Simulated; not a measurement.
The calculation used DFT PBE, scalar-relativistic, plane waves, PAW. Settings: cutoff 420 eV, Γ-centred meshes spaced at most about 0.3 Å⁻¹, and about 0.25 Å⁻¹ or finer for metals (2π included), Gaussian smearing. No spin polarisation.

These are static total energies at zero pressure.

Problem. Which of these relaxed structures of Sn₃Te₂O is the lowest in energy?
A.

```
Sn Te O
1.0
     6.76487    0.00000    0.00000
    -3.38243    5.85855    0.00000
     0.00000    0.00000    4.88460
Sn Te O
3 2 1
Cartesian
  3.3824 0.0000 2.4423
  1.6912 2.9293 2.4423
  -1.6912 2.9293 2.4423
  0.0000 3.9057 0.0000
  3.3824 1.9528 0.0000
  0.0000 0.0000 0.0000
```

B.

```
Sn Te O
1.0
     5.91316    0.00000    0.00000
    -2.95658    5.12095    0.00000
     0.00000    0.00000    5.92770
Sn Te O
3 2 1
Direct
  0.50000 0.00000 0.50000
  0.00000 0.50000 0.50000
  0.50000 0.50000 0.50000
  0.33333 0.66667 0.00000
  0.66667 0.33333 0.00000
  0.00000 0.00000 0.50000
```

C.

```
Sn Te O
1.0
     6.38753    0.00000    0.00000
    -3.19376    5.53176    0.00000
     0.00000    0.00000    5.55134
Sn Te O
3 2 1
Cartesian
  1.5969 2.7659 2.7916
  3.1938 0.0000 2.7916
  -1.5969 2.7659 2.7916
  3.1938 1.8439 0.4887
  0.0000 3.6878 0.4887
  0.0000 0.0000 2.8253
```

Solution. B. The next of these, C, lies 37 meV/atom higher. Forms: B P6/mmm; C P6mm; A P6/mmm. All come from invented guesses. The lowest form computed isn't among them: it has space group R-3m (No. 166), 25.5 Å³/atom and lies 0.35 eV/atom below the best shown. Even the lowest of the cells shown lies +0.26 eV/atom against the elements.

No dispersion correction is applied, so the spacing and binding between layers, chains or molecules are poorly described (P6mm), and this can change margins and order among such cells. Spin–orbit coupling, which can matter for Te, is left out. Cells relaxed within their symmetry can be saddle points. Some structure types and database cells were kept out of the candidates from the start, so a known form may be missing.
